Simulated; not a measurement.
**Is this ZnSe structure a true minimum?**

The structure comes from a generated guess, relaxed at this level; another structure or a mixture of phases may lie lower.

The calculation used DFT PBE, scalar-relativistic, plane waves, PAW. Plane waves to 420 eV, a k mesh through Γ of 6×6×8 on the computed 6-atom cell and Gaussian smearing (0.02 eV); no spin polarisation.

The cell below (6 atoms, space group P3_121 (No. 152)) is relaxed within its symmetry.

```
CELL_PARAMETERS angstrom
6.39506 0.00000 0.00000
-3.19753 5.53828 0.00000
0.00000 0.00000 3.90126
ATOMIC_POSITIONS crystal
Zn 0.61345 0.61345 0.00000
Zn 0.38655 0.00000 0.33333
Zn 0.00000 0.38655 0.66667
Se 0.00000 0.63234 0.16667
Se 0.36766 0.36766 0.50000
Se 0.63234 0.00000 0.83333
```

For the test a repeat of it with 12 atoms (edges 3.90, 6.40, 11.08 Å) was strained at random (σ = 1.5 % a component), the atoms were moved at random (σ = 0.10 Å), and all was relaxed again on a coarse 4×2×2 mesh (in the run’s order of axes) with 0.10 eV smearing, with no symmetry imposed.

Task: What happens?

Result: It returns, within 1 meV/atom of the unmoved cell on that mesh and with the same symmetry when read at 0.1 Å (C2 at 0.01 Å, so small strains and shifts remain). So it is stable against the distortions that fit this cell and that this random move excites. Modes that don't fit the cell aren't tested.

Wall times, where recorded: PBE single point (12 atoms), 30 s; PBE cell relaxation (2 runs, 6 to 12 atoms), 2.1 to 3.9 min each. They ran on one thread of Arm Neoverse V1. Launch command: `dft run input.yaml --threads 1 --pin off --max-ram 2560MiB --backend cpu --events-out ev --progress --plain --runs-dir out`. This isn't a like-for-like benchmark. The hosts were shared, so the times are rough. The program was a development build.
